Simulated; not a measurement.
# MoP: equation of state with PBE

Crystal: MoP.

```
Mo P
1.0
     0.00000    2.47573    2.47573
     2.47573    0.00000    2.47573
     2.47573    2.47573    0.00000
Mo P
1 1
Direct
  0.50000 0.50000 0.50000
  0.00000 0.00000 0.00000
```

The cell was built by a generator and needn't be a form met in nature.

```yaml
Program: an electronic-structure code
Task: equation of state
Functional: PBE
Potentials_or_basis: built-in PAW earlier set
Cutoff: 600 eV
Density_cutoff: 3000 eV
k_mesh: 9 × 9 × 9
Occupations: fermi-dirac, width 0.05 eV
Spin: no spin polarisation
```

* Equilibrium volume: 15.18 Å³/atom
* Bulk modulus: 189 GPa
* Pressure derivative of the bulk modulus: 4.4

Energy against volume, from the lowest point:
```csv
volume (Å³/atom),energy (meV/atom)
14.264,36.78
14.567,15.91
14.871,3.95
15.174,0.00
15.478,3.23
15.781,12.91
16.085,28.36
```

All runs of the series together: 6.8 s on 2 threads of Arm Neoverse V1 (shared host).
